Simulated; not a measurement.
An input:

```yaml
crystal:
  lattice:
    - [8.433512337, 0.0, 0.0]
    - [-4.2167561685, 7.3036359269, 0.0]
    - [0.0, 0.0, 5.0677135432]
  atoms:
    - { symbol: Rb, position: [1.0, 0.0, 1.0] }
    - { symbol: Rb, position: [0.3333333333, 0.6666666667, 0.5] }
    - { symbol: Rb, position: [0.6666666667, 0.3333333333, 0.5] }
hamiltonian:
  xc: blyp
  pseudopotentials:
    kind: paw
    paw:
      Rb: "pseudopotentials/Rb.paw"
basis:
  ecutwfc: 420
  fft_grid_basis: typed
kpoints:
  mp_grid: { grid: [6, 6, 9], shift: [0, 0, 0] }
magnetization:
  spin_polarized: false
scf:
  occupations: { method: fermi_dirac, width: 0.1 }
output:
  stress: true
  write_density: true
  write_potential: true
  elf: true
  volumetric_format: npy
```

and its output:

```
Engine: dft, aarch64-unknown-linux-gnu
Pseudopotentials: kind: paw
Pseudopotential: Rb, paw, valence charge 9, recommended cutoff 420 eV (normal) 
Functional definition: BLYP
  parameter beta = 0.0042
  parameter a = 0.04918
  parameter b = 0.132
  parameter c = 0.2533
  parameter d = 0.349
  exchange = b88_x(beta = beta)
  correlation = lyp_c(a = a, b = b, c = c, d = d)
Crystal: 3 atoms, lattice volume = 312.147 Å³
Basis set: ecut = 420 eV, 6095 PW (Γ), exchange–correlation on 120×120×72 points (8 copies of the dense FFT grid, shifted against one another)
Bands: 18, of which v1, the nominal top of the filled ones, is band 14 counted from 1 (13 counted from 0)
Symmetry: 24 space group operations
Space group: P6/mmm (ITA 191), of the structure as read, at distance tolerance 6.8e-5 Å
k-points: 35 of 324
Non-local potential: Rb, projectors of the file, l = 0: 3, l = 1: 2, l = 2: 2
PAW form: soft (Blöchl's): semilocal exchange-correlation on the pseudo side does not see the compensation charge
PAW frozen core: Rb, regenerated for the run's functional, and the local potential with it (the file was generated under x = pbe(κ = 0.804, μ = 0.2195149727645171), c = pbe(β = 0.06672455060314922))
PAW one-centre angular grid: Rb, 110 points (default); XC on 64 Gauss nodes
Initial density: superposition of atomic densities (neutral atoms: chi_scale 0, normalization atom), corrected by the library's trained network
Initial wavefunctions: pseudopotential atomic-orbital guess
Functional: x = b88, c = lyp
SCF iter   1: F=—  HF=-9838.940906 eV  |F-HF|=—  |Δ(HF+E_count)|=         —  Δρ=1.99e-3  dr2=1.07e-2  ethr=1.77e-3  ⟨swp⟩=7.8  Hψ=3400  notcnv=0
SCF iter   2: F=—  HF=-9838.944685 eV  |F-HF|=—  |Δ(HF+E_count)|=   3.78e-3  Δρ=1.13e-3  dr2=5.93e-3  ethr=3.95e-5  ⟨swp⟩=2.3  Hψ=1115  notcnv=0
SCF iter   3: F=—  HF=-9838.949462 eV  |F-HF|=—  |Δ(HF+E_count)|=   4.78e-3  Δρ=2.69e-4  dr2=1.21e-3  ethr=2.20e-5  ⟨swp⟩=2.0  Hψ=789  notcnv=0
SCF iter   4: F=—  HF=-9838.950554 eV  |F-HF|=—  |Δ(HF+E_count)|=   1.09e-3  Δρ=1.24e-4  dr2=1.38e-4  ethr=4.50e-6  ⟨swp⟩=3.0  Hψ=1041  notcnv=0
SCF iter   5: F=—  HF=-9838.950682 eV  |F-HF|=—  |Δ(HF+E_count)|=   1.28e-4  Δρ=3.86e-5  dr2=2.18e-5  ethr=5.11e-7  ⟨swp⟩=2.9  Hψ=1102  notcnv=0
SCF iter   6: F=—  HF=-9838.950610 eV  |F-HF|=—  |Δ(HF+E_count)|=   7.16e-5  Δρ=1.91e-5  dr2=6.58e-6  ethr=8.09e-8  ⟨swp⟩=2.8  Hψ=1039  notcnv=0
SCF iter   7: F=—  HF=-9838.950613 eV  |F-HF|=—  |Δ(HF+E_count)|=   2.17e-6  Δρ=7.83e-6  dr2=2.82e-7  ethr=2.44e-8  ⟨swp⟩=2.8  Hψ=1092  notcnv=0
SCF iter   8: F=-9838.950615 eV  HF=-9838.950614 eV  |F-HF|=3.78e-7  |Δ(HF+E_count)|=   1.75e-6  Δρ=2.79e-6  dr2=6.50e-8  ethr=3.70e-10  ⟨swp⟩=12.7  Hψ=5150  notcnv=0
SCF 1 converged in 8 iterations: F = -9838.950615 eV  dr2 = 6.50e-8
SCF converged after 8 iterations
Free energy (F): -9838.950615 eV
Harris-Foulkes:  -9838.950614 eV  (|F-HF|=3.78e-7)
Internal energy: -9838.855080 eV  (E = F + TS)
E sigma→0 (E₀):  -9838.902847 eV
Entropy (-TS):   -0.095535 eV (-31.845 meV/atom)
Fermi energy:    1.835227 eV
--- Per-component energies (eV) ---
  E_band       = -365.404703
  E_kinetic    = 570.900171
  E_local      = -2214.464527  (includes V_loc(G=0)·N_el)
  E_nonlocal   = 524.067781
  E_hartree    = 631.707105
  E_xc         = -381.611942
  E_vxc        = -396.949434  (∫ρ·V_xc dr)
  E_paw        = -7896.979235  (= ΣΔE_a)
  E_vpaw       = -112.369838  (= ΣTr[D̂ρ^β])
  E_aug_tail   = -0.000003  (compensation charges beyond the density's cutoff)
  E_ewald      = -1072.706884
  E_core_change = 0.232454  (= ΣΔE_core)
  E_smearing   = -0.095535  (= −TS)
  E_closure    = 0.000000  (closes the sum)
  Σ components = -9838.950615   (vs F -9838.950615, Δ=0.00e0)
--- Stress (GPa, compression-positive) ---
       -0.142458      -0.000000       0.000000
       -0.000000      -0.142458       0.000000
        0.000000       0.000000      -0.135819
  P = ⅓ Tr σ = -0.1402 GPa (-1.402 kbar)
--- Band table (eV; the first three rows and the last of 35) ---
  k-point 0: bands = ["-27.3327", "-27.3295", "-27.3251", "-11.4142", "-11.4142", "-11.3916", "-11.3916", "-11.3770", "-11.3661", "-11.3584", "-11.3584", "-11.3524", "0.0321", "2.8086", "2.8865", "2.9375", "2.9375", "2.9590"]
  k-point 1: bands = ["-27.3325", "-27.3293", "-27.3249", "-11.4137", "-11.4137", "-11.3903", "-11.3903", "-11.3824", "-11.3714", "-11.3586", "-11.3586", "-11.3581", "0.1210", "2.9214", "2.9687", "2.9687", "2.9896", "2.9896"]
  k-point 2: bands = ["-27.3322", "-27.3290", "-27.3246", "-11.4121", "-11.4121", "-11.3962", "-11.3870", "-11.3870", "-11.3849", "-11.3724", "-11.3594", "-11.3594", "0.3815", "3.0599", "3.0599", "3.0765", "3.0765", "3.1672"]
  k-point 34: bands = ["-27.3299", "-27.3299", "-27.3240", "-11.4221", "-11.4181", "-11.4181", "-11.3916", "-11.3865", "-11.3865", "-11.3764", "-11.3764", "-11.3573", "2.2295", "2.2463", "2.2463", "2.8941", "2.9011", "2.9011"]
```

The BLYP equation of state behind this (3 atoms in its input) needed 9.4 s (wall time) on 2 threads (processor not recorded). The program was a development build.
